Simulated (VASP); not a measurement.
The system is LaAu.

```xyz
2
Lattice="0.0000 2.8534 2.8534 2.8534 0.0000 2.8534 2.8534 2.8534 0.0000" Properties=species:S:1:pos:R:3 pbc="T T T"
Au    2.8534    2.8534    2.8534
La    0.0000    0.0000    0.0000
```

The cell was built by a generator and needn't be a form met in nature.

| Quantity | Value |
| --- | --- |
| Program | VASP 6.6.1 |
| Task | relaxation of cell and atoms |
| Functional | PBE |
| Potentials or basis | VASP PAW PBE potentials, release 64 (Au, La) |
| Cutoff | 600 eV |
| k mesh | 10 × 10 × 10 |
| Occupations | fermi-dirac, width 0.1 eV |
| Spin | no spin polarisation |

At the start: pressure 27.3 GPa; volume 23.23 Å³/atom.

Question: Where does the relaxation end?

Answer: Over 39 steps the energy falls by 487.0 meV/atom and the volume is 30.55 Å³/atom (+31.5 %); space group Fm-3m (No. 225, to 0.05 Å).

Step by step:
| step | energy change (eV) | largest force (eV/Å) | pressure (GPa) | volume (Å³) |
| --- | --- | --- | --- | --- |
| 1 | 0.0000 | 0.0000 | 27.31 | 46.47 |
| 2 | 28.0868 | 0.0000 | 8.92 | 78.51 |
| 3 | 24.4748 | 0.0000 | 7.87 | 134.81 |
| 4 | 27.4358 | 0.0000 | -6.21 | 317.02 |
| 5 | 4.3498 | 0.0000 | 12.01 | 187.15 |
| 6 | 27.9009 | 0.0000 | 1.52 | 250.75 |
| 7 | 7.0245 | 0.0000 | -4.78 | 260.79 |
| 8 | 234.9471 | 0.0000 | -0.26 | 88.46 |
| 9 | 100.1838 | 0.0000 | -2.52 | 86.30 |
| 10 | 401.2034 | 0.0000 | 157.43 | 83.91 |
| 11 | 289.3419 | 0.0000 | 10.79 | 86.26 |
| 12 | 509.2079 | 0.0000 | 75.04 | 86.29 |
| 13 | 291.9819 | 0.0000 | 75.25 | 86.30 |
| 14 | 51.1182 | 0.0000 | 14.27 | 86.30 |
| 15 | 14.8634 | 0.0000 | -10.83 | 86.30 |
| 16 | 3.5810 | 0.0000 | -6.12 | 86.30 |
| 17 | -0.0146 | 0.0000 | -8.87 | 86.30 |
| 18 | -0.0146 | 0.0000 | -8.87 | 86.30 |
| 19 | -0.0146 | 0.0000 | -8.87 | 86.30 |
| 20 | -0.0146 | 0.0000 | -8.87 | 86.30 |
| 21 | -0.0199 | 0.0000 | -8.86 | 86.20 |
| 22 | -0.0358 | 0.0000 | -8.84 | 85.91 |
| 23 | -0.0672 | 0.0000 | -8.82 | 85.34 |
| 24 | -0.1293 | 0.0000 | -8.73 | 84.21 |
| 25 | -0.2496 | 0.0000 | -8.47 | 81.97 |
| 26 | -0.4723 | 0.0000 | -7.82 | 77.61 |
| 27 | -0.8194 | 0.0000 | -5.33 | 69.36 |
| 28 | -0.8335 | 0.0000 | 7.76 | 54.67 |
| 29 | -0.1466 | 0.0000 | 0.80 | 62.23 |
| 30 | -0.9635 | 0.0000 | -1.69 | 63.06 |
| 31 | -0.9643 | 0.0000 | -1.59 | 62.98 |
| 32 | -0.9663 | 0.0000 | -1.42 | 62.76 |
| 33 | -0.9665 | 0.0000 | -1.40 | 62.74 |
| 34 | -0.9670 | 0.0000 | -1.36 | 62.68 |
| 35 | -0.9680 | 0.0000 | -1.26 | 62.56 |
| 36 | -0.9697 | 0.0000 | -1.07 | 62.33 |
| 37 | -0.9723 | 0.0000 | -0.67 | 61.85 |
| 38 | -0.9740 | 0.0000 | 0.18 | 60.91 |
| 39 | -0.9740 | 0.0000 | -0.04 | 61.11 |

Final structure:
```cif
data_structure
_symmetry_space_group_name_H-M 'P 1'
_symmetry_Int_Tables_number 1
_cell_length_a 4.4212
_cell_length_b 4.4212
_cell_length_c 4.4212
_cell_angle_alpha 60.000
_cell_angle_beta 60.000
_cell_angle_gamma 60.000
_cell_volume 61.11
loop_
_atom_site_label
_atom_site_type_symbol
_atom_site_fract_x
_atom_site_fract_y
_atom_site_fract_z
_atom_site_occupancy
Au1 Au 0.50000 0.50000 0.50000 1
La1 La 0.00000 0.00000 0.00000 1
```

Caveat: the volume moved by over 15 % at a fixed basis, so the end points are rough.

Timing: the PBE cell relaxation behind this (2 atoms in its input) took 47 min (wall time) on one MPI rank of Intel Xeon 6975P-C (Granite Rapids). The command was `mpirun -np 1 vasp_std > vasp.out`. The host was shared, so the time is rough.
